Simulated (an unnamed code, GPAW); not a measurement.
# Geometry or basis: what sets the conductance of hexatriene-1,6-dithiol between two Ag chains

How well does hexatriene-1,6-dithiol between two Ag chains conduct once its atoms have relaxed, and how much do cheaper levels lose?

Program: GPAW 26.7.0 and the unnamed code. Level of theory: unnamed-code plane waves; relaxation of the junction with the lead ends held, in the first sound run; inputs show where later runs differ. Results are calculated unless marked as measured.

## Step 1: The structure

The cell holds 28 atoms: 14 Ag, 2 S, 6 C and 6 H. Its edges and angles: a = 12.214 Å, b = 9.000 Å, c = 45.165 Å, α = 90.0°, β = 90.0°, γ = 90.0°. Regions: left lead, 7 atoms (7 Ag); channel, 14 atoms (2 S, 6 C and 6 H); right lead, 7 atoms (7 Ag). Vacuum lies along a and b. The structure is stacked along c, and the current runs across the ab planes.

## Step 2: Relaxing the atoms

Transmission follows bond lengths closely, so the atoms between the held lead ends are relaxed first, from a slightly shaken start that lets symmetry break.

Input file input.yaml:

```yaml
crystal:
  lattice:
    - [12.2139577524, 0.0, 0.0]
    - [0.0, 9.0, 0.0]
    - [0.0, 0.0, 45.1646860216]
  atoms:
    - { symbol: Ag, position: [0.5, 0.5, 0.0294477858] }
    - { symbol: Ag, position: [0.5, 0.5, 0.0883433574] }
    - { symbol: Ag, position: [0.5, 0.5, 0.147238929] }
    - { symbol: Ag, position: [0.5, 0.5, 0.2061345006] }
    - { symbol: Ag, position: [0.5, 0.5, 0.2650300723] }
    - { symbol: Ag, position: [0.4970357287, 0.5004378597, 0.3237722073] }
    - { symbol: Ag, position: [0.4987124199, 0.5009711253, 0.3834378785] }
    - { symbol: S, position: [0.3268845368, 0.4960614709, 0.4100670526] }
    - { symbol: C, position: [0.3402165779, 0.5033171397, 0.4476690317] }
    - { symbol: H, position: [0.5159196023, 0.4961235063, 0.4494989827] }
    - { symbol: H, position: [0.2641129105, 0.4980814372, 0.4609467367] }
    - { symbol: C, position: [0.4449163595, 0.4997793263, 0.4614883759] }
    - { symbol: C, position: [0.4455915723, 0.5030521912, 0.4930299557] }
    - { symbol: H, position: [0.625436027, 0.5057974757, 0.4925719748] }
    - { symbol: H, position: [0.3754238541, 0.5040502893, 0.5072546149] }
    - { symbol: C, position: [0.5498249269, 0.4966995992, 0.506225347] }
    - { symbol: C, position: [0.5589933391, 0.5007247287, 0.5389827097] }
    - { symbol: H, position: [0.7343455905, 0.5005042536, 0.5395258869] }
    - { symbol: H, position: [0.483873901, 0.5000965404, 0.5503034006] }
    - { symbol: C, position: [0.6565803049, 0.5025274026, 0.5524317778] }
    - { symbol: S, position: [0.6762372275, 0.4946662613, 0.5907173694] }
    - { symbol: Ag, position: [0.4974173915, 0.5022651188, 0.615832521] }
    - { symbol: Ag, position: [0.4981210552, 0.4987671972, 0.6749555911] }
    - { symbol: Ag, position: [0.5, 0.5, 0.7349699277] }
    - { symbol: Ag, position: [0.5, 0.5, 0.7938654994] }
    - { symbol: Ag, position: [0.5, 0.5, 0.852761071] }
    - { symbol: Ag, position: [0.5, 0.5, 0.9116566426] }
    - { symbol: Ag, position: [0.5, 0.5, 0.9705522142] }
kpoints:
  mp_grid: { grid: [1, 1, 2] }
hamiltonian:
  xc: pbe
scf:
  occupations: { method: fermi_dirac, width: 0.1 }
relax:
  f_tol: 0.03
  max_steps: 80
  constraints: [{ sites: [0, 1, 2, 3, 4, 23, 24, 25, 26, 27] }]
```

Command:

```bash
$ dft run input.yaml --threads 4 --pin off --max-ram 8192MiB --backend cpu --events-out ev --progress --plain --runs-dir out
```

Numbers of over 12 decimals in the logs are rounded to 6 here.

Output:

```text
Engine: dft, aarch64-unknown-linux-gnu
Pseudopotentials: kind: paw
Pseudopotential: Ag, paw, valence charge 19, recommended cutoff 420 eV (normal), Ag.paw
Pseudopotential: S, paw, valence charge 6, recommended cutoff 420 eV (normal), S.paw
Pseudopotential: C, paw, valence charge 4, recommended cutoff 420 eV (normal), C.paw
Pseudopotential: H, paw, valence charge 1, recommended cutoff 420 eV (normal), H.paw
Functional definition: PBE
  parameter kappa = 0.804
  parameter beta = 0.066725
  exchange = pbe_x(kappa = kappa, mu = beta*pi^2/3)
  correlation = pbe_c(beta = beta)
Crystal: 28 atoms, lattice volume = 4964.756 Å³
Basis set: ecut = 420 eV, 97033 PW (Γ), exchange–correlation on 180×128×640 points (8 copies of the dense FFT grid, shifted against one another)
Bands: 185, of which v1, the nominal top of the filled ones, is band 154 counted from 1 (153 counted from 0)
Symmetry: 1 space group operations
Space group: P1 (ITA 1), of the structure as read, at distance tolerance 1.7e-4 Å
k-points: 2
Non-local potential: Ag, projectors of the file, l = 0: 3, l = 1: 2, l = 2: 2, l = 3: 1
Non-local potential: S, projectors of the file, l = 0: 2, l = 1: 2, l = 2: 2
Non-local potential: C, projectors of the file, l = 0: 2, l = 1: 2, l = 2: 1
Non-local potential: H, projectors of the file, l = 0: 2, l = 1: 1
PAW form: soft (Blöchl's): semilocal exchange-correlation on the pseudo side does not see the compensation charge
PAW one-centre angular grid: Ag, 590 points (default); XC on 64 Gauss nodes
PAW one-centre angular grid: S, 110 points (default); XC on 64 Gauss nodes
PAW one-centre angular grid: C, 110 points (default); XC on 64 Gauss nodes
PAW one-centre angular grid: H, 110 points (default); XC on 64 Gauss nodes
Initial density: superposition of atomic densities (neutral atoms: chi_scale 0, normalization atom), corrected by the library's trained network
Initial wavefunctions: pseudopotential atomic-orbital guess
Functional: x = pbe(κ = 0.804, μ = 0.219515), c = pbe(β = 0.066725)
SCF iter   1: F=—  HF=-109652.497293 eV  |F-HF|=—  |Δ(HF+E_count)|=         —  Δρ=2.21e-3  dr2=2.77e0  ethr=1.77e-3  ⟨swp⟩=10.0  Hψ=1774  notcnv=0  defer=9
preconditioner: auto → LDOS  [insulator: Δε(μ)=0.222 eV  Ē_g=7.072 eV  σ=0.100 eV  W_gap=0.50  n_scr=430 (ndim 8)  ℏωp=7.4 eV  f_vac=0.815  D(μ)=8.93/eV (n_scr^D=14)  ε∞_Penn≈2.1  β→1.0]
SCF iter   2: F=—  HF=-109652.381966 eV  |F-HF|=—  |Δ(HF+E_count)|=   1.15e-1  Δρ=1.45e-3  dr2=3.59e-1  ethr=9.00e-4  ⟨swp⟩=3.0  Hψ=477  notcnv=0  defer=26
SCF iter   3: F=—  HF=-109652.384297 eV  |F-HF|=—  |Δ(HF+E_count)|=   2.33e-3  Δρ=1.01e-3  dr2=9.13e-2  ethr=1.17e-4  ⟨swp⟩=2.0  Hψ=547  notcnv=0  defer=26
SCF iter   4: F=—  HF=-109652.368742 eV  |F-HF|=—  |Δ(HF+E_count)|=   1.56e-2  Δρ=3.41e-4  dr2=2.01e-2  ethr=2.96e-5  ⟨swp⟩=2.0  Hψ=602  notcnv=0  defer=26
SCF iter   5: F=—  HF=-109652.369387 eV  |F-HF|=—  |Δ(HF+E_count)|=   6.45e-4  Δρ=2.52e-4  dr2=7.27e-3  ethr=6.53e-6  ⟨swp⟩=2.0  Hψ=505  notcnv=0  defer=26
SCF iter   6: F=—  HF=-109652.368586 eV  |F-HF|=—  |Δ(HF+E_count)|=   8.02e-4  Δρ=1.33e-4  dr2=1.83e-3  ethr=2.36e-6  ⟨swp⟩=2.0  Hψ=509  notcnv=0  defer=26
SCF iter   7: F=—  HF=-109652.368481 eV  |F-HF|=—  |Δ(HF+E_count)|=   1.04e-4  Δρ=5.61e-5  dr2=3.72e-4  ethr=5.94e-7  ⟨swp⟩=2.0  Hψ=519  notcnv=0  defer=26
SCF iter   8: F=—  HF=-109652.368446 eV  |F-HF|=—  |Δ(HF+E_count)|=   3.53e-5  Δρ=1.92e-5  dr2=4.63e-5  ethr=1.21e-7  ⟨swp⟩=2.0  Hψ=523  notcnv=0  defer=26
SCF iter   9: F=-109652.368474 eV  HF=-109652.368461 eV  |F-HF|=1.23e-5  |Δ(HF+E_count)|=   1.53e-5  Δρ=8.31e-6  dr2=7.87e-6  ethr=7.31e-9  ⟨swp⟩=4.0  Hψ=1186  notcnv=0
SCF 1 converged in 9 iterations: F = -109652.368474 eV  dr2 = 7.87e-6
  greatest PAW one-centre occupation: 1.000 electrons in one spin orbital (limit 2), on the Ag atom at site 5 (counted from 0), in its partial waves of l = 0
relax step   1: F+E_penalty+E_count = -109652.36847365 eV  Δ(F+E_penalty+E_count) = +0.000e0 eV  max|allowed force component| = 5.508e0 eV/Å  Δτ_max = 0.0000 Å  (9 SCF iters, dr2 threshold 2.25e-5 eV, accepted)
Initial density: handed on by an earlier stage of this run
Initial wavefunctions: those handed on with the density
iter 1 solved again at ethr=8.89e-5 eV; its pass at ethr=3.10e-3 eV (dr2=2.74e-1 eV) is discarded
SCF iter   1: F=—  HF=-109652.907072 eV  |F-HF|=—  |Δ(HF+E_count)|=         —  Δρ=2.75e-3  dr2=2.37e-1  ethr=8.89e-5  ⟨swp⟩=2.0  Hψ=1412  notcnv=0  defer=35
preconditioner: auto → LDOS  [metal: Δε(μ)=0.059 eV  Ē_g=7.030 eV  σ=0.100 eV  W_gap=0.15  n_scr=430 (ndim 8)  ℏωp=7.4 eV  f_vac=0.816  D(μ)=11.32/eV (n_scr^D=18)  β→1.0]
SCF iter   2: F=—  HF=-109652.877629 eV  |F-HF|=—  |Δ(HF+E_count)|=   2.94e-2  Δρ=9.29e-4  dr2=5.64e-2  ethr=7.71e-5  ⟨swp⟩=3.0  Hψ=566  notcnv=0  defer=35
SCF iter   3: F=—  HF=-109652.873863 eV  |F-HF|=—  |Δ(HF+E_count)|=   3.77e-3  Δρ=4.65e-4  dr2=2.23e-2  ethr=1.83e-5  ⟨swp⟩=2.0  Hψ=680  notcnv=0  defer=35
SCF iter   4: F=—  HF=-109652.870797 eV  |F-HF|=—  |Δ(HF+E_count)|=   3.07e-3  Δρ=1.93e-4  dr2=4.71e-3  ethr=7.22e-6  ⟨swp⟩=3.0  Hψ=603  notcnv=0  defer=35
SCF iter   5: F=—  HF=-109652.870559 eV  |F-HF|=—  |Δ(HF+E_count)|=   2.38e-4  Δρ=1.21e-4  dr2=2.24e-3  ethr=1.53e-6  ⟨swp⟩=2.0  Hψ=519  notcnv=0  defer=35
SCF iter   6: F=—  HF=-109652.870542 eV  |F-HF|=—  |Δ(HF+E_count)|=   1.77e-5  Δρ=7.27e-5  dr2=6.94e-4  ethr=7.27e-7  ⟨swp⟩=2.0  Hψ=569  notcnv=0  defer=35
SCF iter   7: F=—  HF=-109652.870516 eV  |F-HF|=—  |Δ(HF+E_count)|=   2.57e-5  Δρ=3.41e-5  dr2=1.29e-4  ethr=2.25e-7  ⟨swp⟩=2.0  Hψ=583  notcnv=0  defer=35
SCF iter   8: F=-109652.870545 eV  HF=-109652.870531 eV  |F-HF|=1.41e-5  |Δ(HF+E_count)|=   1.45e-5  Δρ=1.87e-5  dr2=3.00e-5  ethr=3.25e-8  ⟨swp⟩=3.0  Hψ=1261  notcnv=0
SCF 2 converged in 8 iterations: F = -109652.870545 eV  dr2 = 3.00e-5
relax step   2: F+E_penalty+E_count = -109652.87054457 eV  Δ(F+E_penalty+E_count) = -5.021e-1 eV  max|allowed force component| = 2.222e0 eV/Å  Δτ_max = 0.1940 Å  (8 SCF iters, dr2 threshold 1.00e-4 eV, accepted)
SCF iter   1: F=—  HF=-109653.111102 eV  |F-HF|=—  |Δ(HF+E_count)|=         —  Δρ=2.88e-3  dr2=2.94e-1  ethr=7.32e-4  ⟨swp⟩=4.5  Hψ=1023  notcnv=0  defer=31
preconditioner: auto → LDOS  [metal: Δε(μ)=0.022 eV  Ē_g=7.060 eV  σ=0.100 eV  W_gap=0.06  n_scr=430 (ndim 8)  ℏωp=7.4 eV  f_vac=0.816  D(μ)=11.47/eV (n_scr^D=18)  β→1.0]
SCF iter   2: F=—  HF=-109653.090746 eV  |F-HF|=—  |Δ(HF+E_count)|=   2.04e-2  Δρ=1.02e-3  dr2=1.34e-1  ethr=9.54e-5  ⟨swp⟩=3.0  Hψ=728  notcnv=0  defer=31
[...]
[... from here on, the SCF cycles and remarks between the steps are left out ...]
relax step   4: F+E_penalty+E_count = -109653.18022141 eV  Δ(F+E_penalty+E_count) = -1.075e-1 eV  max|allowed force component| = 2.337e-1 eV/Å  Δτ_max = 0.1923 Å  (8 SCF iters, dr2 threshold 1.00e-4 eV, accepted)
relax step   5: F+E_penalty+E_count = -109653.28255619 eV  Δ(F+E_penalty+E_count) = -1.023e-1 eV  max|allowed force component| = 5.663e-1 eV/Å  Δτ_max = 0.2000 Å  (10 SCF iters, dr2 threshold 3.41e-6 eV, accepted)
relax step   6: F+E_penalty+E_count = -109653.38492451 eV  Δ(F+E_penalty+E_count) = -1.024e-1 eV  max|allowed force component| = 4.234e-1 eV/Å  Δτ_max = 0.1951 Å  (8 SCF iters, dr2 threshold 2.00e-5 eV, accepted)
relax step   7: F+E_penalty+E_count = -109653.43049139 eV  Δ(F+E_penalty+E_count) = -4.557e-2 eV  max|allowed force component| = 2.159e-1 eV/Å  Δτ_max = 0.2000 Å  (7 SCF iters, dr2 threshold 1.00e-4 eV, accepted)
relax step   8: F+E_penalty+E_count = -109653.46179351 eV  Δ(F+E_penalty+E_count) = -3.130e-2 eV  max|allowed force component| = 7.846e-2 eV/Å  Δτ_max = 0.1956 Å  (9 SCF iters, dr2 threshold 1.21e-5 eV, accepted)
relax step   9: F+E_penalty+E_count = -109653.47725644 eV  Δ(F+E_penalty+E_count) = -1.546e-2 eV  max|allowed force component| = 1.895e-1 eV/Å  Δτ_max = 0.1797 Å  (11 SCF iters, accepted)
relax step  10: F+E_penalty+E_count = -109653.48974156 eV  Δ(F+E_penalty+E_count) = -1.249e-2 eV  max|allowed force component| = 1.916e-1 eV/Å  Δτ_max = 0.1401 Å  (9 SCF iters, dr2 threshold 4.74e-6 eV, accepted)
relax step  11: F+E_penalty+E_count = -109653.49910638 eV  Δ(F+E_penalty+E_count) = -9.365e-3 eV  max|allowed force component| = 9.099e-2 eV/Å  Δτ_max = 0.1273 Å  (7 SCF iters, dr2 threshold 3.67e-5 eV, accepted)
relax step  12: F+E_penalty+E_count = -109653.50099350 eV  Δ(F+E_penalty+E_count) = -1.887e-3 eV  max|allowed force component| = 4.725e-2 eV/Å  Δτ_max = 0.0379 Å  (7 SCF iters, dr2 threshold 1.87e-6 eV, accepted)
relax step  13: F+E_penalty+E_count = -109653.50143372 eV  Δ(F+E_penalty+E_count) = -4.402e-4 eV  max|allowed force component| = 3.416e-2 eV/Å  Δτ_max = 0.0237 Å  (9 SCF iters, accepted)
SCF iter   1: F=—  HF=-109653.500641 eV  |F-HF|=—  |Δ(HF+E_count)|=         —  Δρ=1.36e-4  dr2=6.90e-4  ethr=4.08e-6  ⟨swp⟩=2.5  Hψ=720  notcnv=0  defer=27
preconditioner: auto → LDOS  [metal: Δε(μ)=0.026 eV  Ē_g=7.071 eV  σ=0.100 eV  W_gap=0.06  n_scr=430 (ndim 8)  ℏωp=7.4 eV  f_vac=0.815  D(μ)=10.88/eV (n_scr^D=18)  β→1.0]
SCF iter   2: F=—  HF=-109653.500542 eV  |F-HF|=—  |Δ(HF+E_count)|=   9.91e-5  Δρ=8.70e-5  dr2=5.68e-4  ethr=2.24e-7  ⟨swp⟩=3.0  Hψ=699  notcnv=0  defer=27
SCF iter   3: F=—  HF=-109653.500365 eV  |F-HF|=—  |Δ(HF+E_count)|=   1.77e-4  Δρ=1.43e-5  dr2=1.40e-5  ethr=1.85e-7  ⟨swp⟩=2.0  Hψ=613  notcnv=0  defer=27
SCF iter   4: F=—  HF=-109653.501652 eV  |F-HF|=—  |Δ(HF+E_count)|=   1.29e-3  Δρ=6.63e-6  dr2=3.69e-6  ethr=4.53e-9  ⟨swp⟩=3.0  Hψ=678  notcnv=0  defer=27
SCF iter   5: F=—  HF=-109653.501652 eV  |F-HF|=—  |Δ(HF+E_count)|=   5.90e-8  Δρ=2.32e-6  dr2=5.03e-7  ethr=1.20e-9  ⟨swp⟩=2.0  Hψ=583  notcnv=0  defer=27
SCF iter   6: F=-109653.501652 eV  HF=-109653.501652 eV  |F-HF|=1.17e-7  |Δ(HF+E_count)|=   2.02e-7  Δρ=9.56e-7  dr2=9.45e-8  ethr=3.25e-11  ⟨swp⟩=5.0  Hψ=1195  notcnv=0
SCF 14 converged in 6 iterations: F = -109653.501652 eV  dr2 = 9.45e-8
relax step  14: F+E_penalty+E_count = -109653.50165185 eV  Δ(F+E_penalty+E_count) = -2.181e-4 eV  max|allowed force component| = 2.144e-3 eV/Å  Δτ_max = 0.0222 Å  (6 SCF iters, accepted)
SCF converged after 6 iterations
Free energy (F): -109653.501652 eV
Harris-Foulkes:  -109653.501652 eV  (|F-HF|=1.17e-7)
Internal energy: -109653.179033 eV  (E = F + TS)
E sigma→0 (E₀):  -109653.340342 eV
Entropy (-TS):   -0.322619 eV (-11.522 meV/atom)
Fermi energy:    -3.598985 eV
--- Per-component energies (eV) ---
  E_band       = -8914.929203
  E_kinetic    = 8226.938534
  E_local      = -112718.365523  (includes V_loc(G=0)·N_el)
  E_nonlocal   = 1375.493875
  E_hartree    = 51957.447408
  E_xc         = -3090.692135
  E_vxc        = -3840.250901  (∫ρ·V_xc dr)
  E_paw        = -56460.405566  (= ΣΔE_a)
  E_vpaw       = -5873.611286  (= ΣTr[D̂ρ^β])
  E_aug_tail   = -0.003679  (compensation charges beyond the density's cutoff)
  E_ewald      = 1056.408054
  E_smearing   = -0.322619  (= −TS)
  E_closure    = 0.000000  (closes the sum)
  Σ components = -109653.501652   (vs F -109653.501652, Δ=0.00e0)
--- Forces (eV/Å), atoms counted from 1 ---
  atom   1  Ag     0.00025168     0.00002438    -0.01877862
  atom   2  Ag    -0.00035699    -0.00002268     0.01988946
  atom   3  Ag    -0.00752637    -0.00071142    -0.01912704
  atom   4  Ag     0.02736434     0.00218132     0.03451329
  atom   5  Ag    -0.02409594    -0.00019940     0.22475880
  atom   6  Ag     0.00015640    -0.00139540     0.00041127
  atom   7  Ag     0.00022980    -0.00030956    -0.00057243
  atom   8  S      0.00010638    -0.00043603     0.00045619
  atom   9  C     -0.00136294    -0.00038884    -0.00094933
  atom  10  H      0.00008313    -0.00018518     0.00014283
  atom  11  H      0.00021787    -0.00002174    -0.00009195
  atom  12  C      0.00044404    -0.00017440     0.00061640
  atom  13  C      0.00031893    -0.00027997     0.00074126
  atom  14  H     -0.00023321     0.00014952     0.00000622
  atom  15  H      0.00028055    -0.00030297    -0.00017148
  atom  16  C      0.00029026     0.00054178    -0.00100699
  atom  17  C     -0.00034797    -0.00014738     0.00011587
  atom  18  H     -0.00007095     0.00053530    -0.00009383
  atom  19  H     -0.00009291     0.00013495    -0.00033574
  atom  20  C      0.00088741     0.00004574     0.00022175
  atom  21  S     -0.00008694     0.00001579    -0.00036920
  atom  22  Ag     0.00003583     0.00073676     0.00037299
  atom  23  Ag    -0.00024257     0.00214432    -0.00036470
  atom  24  Ag     0.02335690     0.00035005    -0.22382138
  atom  25  Ag    -0.02735248    -0.00338747    -0.03444130
  atom  26  Ag     0.00763131     0.00111345     0.01902054
  atom  27  Ag     0.00035249     0.00003616    -0.01984659
  atom  28  Ag    -0.00025540    -0.00003870     0.01876312
  max |Σ_I F_I| component: 5.94e-5 eV/Å
--- Relaxed structure (14 steps of the walk, 14 accepted, 0 SCFs on fresh bases) ---
  F+E_penalty+E_count = -109653.50165185 eV   max|allowed force component| = 2.144e-3 eV/Å
  atoms:
    - { symbol: Ag, position: [0.5, 0.5, 0.0294477858] }
    - { symbol: Ag, position: [0.5, 0.5, 0.088343] }
    - { symbol: Ag, position: [0.5, 0.5, 0.147238929] }
    - { symbol: Ag, position: [0.5, 0.5, 0.206135] }
    - { symbol: Ag, position: [0.5, 0.5, 0.2650300723] }
    - { symbol: Ag, position: [0.591119, 0.510818, 0.319348] }
    - { symbol: Ag, position: [0.471896, 0.502211, 0.369059] }
    - { symbol: S, position: [0.332157, 0.498706, 0.406599] }
    - { symbol: C, position: [0.359017, 0.498952, 0.443392] }
    - { symbol: H, position: [0.534250, 0.500733, 0.448182] }
    - { symbol: H, position: [0.283070, 0.498121, 0.456371] }
    - { symbol: C, position: [0.455612, 0.499842, 0.459758] }
    - { symbol: C, position: [0.453661, 0.499558, 0.490906] }
    - { symbol: H, position: [0.626110, 0.501176, 0.498644] }
    - { symbol: H, position: [0.373066, 0.498685, 0.501541] }
    - { symbol: C, position: [0.545520, 0.500292, 0.509282] }
    - { symbol: C, position: [0.543600, 0.500117, 0.540429] }
    - { symbol: H, position: [0.716144, 0.502045, 0.543799] }
    - { symbol: H, position: [0.464977, 0.499218, 0.552014] }
    - { symbol: C, position: [0.640216, 0.501230, 0.556786] }
    - { symbol: S, position: [0.667124, 0.501942, 0.593576] }
    - { symbol: Ag, position: [0.527436, 0.496644, 0.631115] }
    - { symbol: Ag, position: [0.408364, 0.483118, 0.680794] }
    - { symbol: Ag, position: [0.5, 0.5, 0.7349699277] }
    - { symbol: Ag, position: [0.5, 0.5, 0.793865] }
    - { symbol: Ag, position: [0.5, 0.5, 0.852761071] }
    - { symbol: Ag, position: [0.5, 0.5, 0.9116566426] }
    - { symbol: Ag, position: [0.5, 0.5, 0.970552] }
```

Elapsed: 15 min, on 4 threads of Arm Neoverse N1, shared host; peak memory 5.4 GiB; 58 min of CPU time.

Step by step:

```csv
step,energy less that of the first step (eV),largest force component (eV/Å)
1,0.0000,5.5083
2,-0.5021,2.2222
3,-0.7043,1.1063
4,-0.8117,0.2337
5,-0.9141,0.5663
6,-1.0165,0.4234
7,-1.0620,0.2159
8,-1.0933,0.0785
9,-1.1088,0.1895
10,-1.1213,0.1916
11,-1.1306,0.0910
12,-1.1325,0.0472
13,-1.1330,0.0342
14,-1.1332,0.0021
```

The atoms that moved most (Å):

```csv
atom,dx,dy,dz,length
Ag6,1.149,0.093,-0.200,1.170
Ag23,-1.096,-0.141,0.264,1.136
Ag22,0.367,-0.051,0.690,0.783
Ag7,-0.328,0.011,-0.649,0.727
H11,0.232,0.000,-0.207,0.310
C9,0.230,-0.039,-0.193,0.303
H18,-0.222,0.014,0.193,0.295
C20,-0.200,-0.012,0.197,0.281
```

Numbers from this step:

```yaml
free_energy: -109653.5017 eV
smearing_term_ts: 0.3226 eV
symmetry_operations: 1
```

The relaxation lowered the energy of the cell by 1.13 eV.

[end of part 1 of 5]

[Logs are printed without paths, hosts, clocks, repeated set-up lines and the standing remarks that a program may print on its own settings, such as how far it seeks lower states.]

[Hosts, paths, dates, database ids (printed as entryN), source tags and the programs' standing remarks are cut or masked in the printed files.]
